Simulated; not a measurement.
Structure search for Nb2Br

All numbers below come from an electronic-structure code, DFT PBE, scalar-relativistic, plane waves, PAW. Settings: cutoff 420 eV, Γ-centred meshes spaced at most about 0.3 Å⁻¹, and about 0.25 Å⁻¹ or finer for metals (2π included), Gaussian smearing. No spin polarisation.

Energies over the elements count from the elements' standard structures at the same level, with no fitted energy shifts. The references include crystalline Br.

These are static total energies at zero pressure. Larger cells and other orderings weren't all tried, so the list isn't exhaustive. In R3m, R-3m, P4/mmm an odd number of electrons in the primitive cell allows no gap without spin; a larger cell or a magnetic state could open one. A magnetic state wasn't ruled out in cells without spin, among them R3m, R-3m, P4/mmm. The reference form of Br is held partly by dispersion forces, which this level lacks.

Invented guesses were relaxed alike, and ends that match in structure were merged. ΔE counts from the first row. Coordination counts Br atoms around Nb (those within 1.25 times the shortest such distance or 1.15 times the sum of covalent radii; a plus sign parts nearer from farther groups). The ends were matched against large subsets of the Crystallography Open Database and the Materials Project, so a missing match doesn't prove that a structure is unreported.

```json
{"#": "1", "reached from": "3R molybdenite type (R3m)", "type and space group": "R3m (No. 160)", "atoms": "3", "Å³/atom": "20.3", "coordination": "Nb 3", "ΔE (meV/atom)": "0", "gap on mesh (eV)": "0.00", "in databases": "no match"}
{"#": "2", "reached from": "anti-cadmium chloride type (R-3m)", "type and space group": "R-3m (No. 166)", "atoms": "3", "Å³/atom": "20.3", "coordination": "Nb 3", "ΔE (meV/atom)": "17", "gap on mesh (eV)": "0.00", "in databases": "no match"}
{"#": "3", "reached from": "TiSi2 type (Fddd), changed on relaxing", "type and space group": "I4_1/amd (No. 141)", "atoms": "6", "Å³/atom": "19.9", "coordination": "Nb 2+1", "ΔE (meV/atom)": "297", "gap on mesh (eV)": "0.00", "in databases": "no match"}
{"#": "4", "reached from": "random cell", "type and space group": "P4/mmm (No. 123)", "atoms": "3", "Å³/atom": "20.0", "coordination": "Nb 4", "ΔE (meV/atom)": "995", "gap on mesh (eV)": "0.00", "in databases": "no match"}
```

The lowest: Space group R3m (No. 160), trigonal, a = 3.335 Å, c = 18.934 Å. Around Nb on its first site lie 3 Nb at 2.69 Å, 3 Br at 2.95 Å and 6 Nb at 3.33 Å; around Nb on its second site lie 3 Nb at 2.69 Å, 3 Br at 2.93 Å and 6 Nb at 3.33 Å; around Br lie 6 Nb at 2.93–2.95 Å and 6 Br at 3.33 Å. Its energy over the elements is +0.11 eV/atom. A positive value: parting into the elements would lower its energy. An observed structure of this formula, if there is one, may be missing.

```yaml
crystal:
  lattice:
    - [1.66728, 0.96260, 6.31143]
    - [-1.66728, 0.96260, 6.31143]
    - [0.00000, -1.92520, 6.31143]
  atoms:
    - { symbol: Nb, position: [0.78420, 0.78420, 0.78420] }
    - { symbol: Nb, position: [0.54973, 0.54973, 0.54973] }
    - { symbol: Br, position: [0.99938, 0.99938, 0.99938] }
```

The second: Space group R-3m (No. 166), trigonal, a = 3.306 Å, c = 19.272 Å. Nb has 3 Nb at 2.69 Å, 3 Br at 2.96 Å and 6 Nb at 3.31 Å; around Br lie 6 Nb at 2.96 Å and 6 Br at 3.31 Å. Counting Br atoms around Nb, the first and the second both have Nb 3. Cells relaxed within their symmetry can be saddle points.

```cif
data_structure
_symmetry_space_group_name_H-M 'R-3m:H'
_symmetry_Int_Tables_number 166
_cell_length_a 3.3065
_cell_length_b 3.3065
_cell_length_c 19.2717
_cell_angle_alpha 90.000
_cell_angle_beta 90.000
_cell_angle_gamma 120.000
_cell_volume 182.47
loop_
_atom_site_label
_atom_site_type_symbol
_atom_site_symmetry_multiplicity
_atom_site_Wyckoff_symbol
_atom_site_fract_x
_atom_site_fract_y
_atom_site_fract_z
_atom_site_occupancy
Nb1 Nb 6 c 0.00000 0.00000 0.78420 1
Br1 Br 3 a 0.00000 0.00000 0.00000 1
```

Some types were kept out of the candidates beforehand, so the set may lack a known form.
